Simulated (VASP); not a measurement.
Input of a VASP 6.6.1 run:

INCAR

```
PREC = Accurate ; ENCUT = 520
EDIFF = 1E-7 ; ISMEAR = 0
SIGMA = 0.1 ; LREAL = F
LASPH = T ; NELM = 100
ALGO = Normal ; ISIF = 2
LWAVE = F ; LCHARG = F
LDIPOL = T ; IDIPOL = 3
DIPOL = 0.5 0.5 0.500 ; GGA = PE
IVDW = 12 ; NBANDS = 19
```

File KPOINTS:

```
Automatic mesh
0
Gamma
  6 6 1
```

File POSCAR:

```
TiTe2
1.0
    3.8494256000      0.0000000000      0.0000000000
   -1.9247128000      3.3337003596      0.0000000000
    0.0000000000      0.0000000000     32.0000000000
Ti Te
1 2
Direct
    0.0000000000      0.0000000000      0.5000000000
    0.3333333333      0.6666666667      0.5564675725
    0.3333333333      0.6666666667      0.4435324275
```

Potentials or basis: VASP PAW PBE potentials, release 64 (Ti_sv, Te).

Run with:

```bash
$ cat potpaw_PBE.64/Ti_sv/POTCAR potpaw_PBE.64/Te/POTCAR > POTCAR
$ mpirun -np 1 vasp_std > vasp.out
```

Task: Estimate the dispersion energy per atom.

Result: -0.323 eV.

Task: Predict the largest force.

Result: 0.571 eV/Å.

Task: What does it give for the band gap on the k mesh?

Result: 0.33 eV, indirect (least direct gap 0.68 eV).

Forces in eV/Å, atoms in the order of the input:
```
Ti   0.000  0.000  0.000
Te   0.000  0.000 -0.571
Te   0.000  0.000  0.571
```

Caveat: spin-orbit coupling is left out, which moves the levels of the heavy elements.

The PBE+D3(BJ) single point behind this (3 atoms in its input) took 2.3 min (wall time) on one MPI rank of Intel Xeon Platinum 8488C (Sapphire Rapids). The host was shared with other jobs.
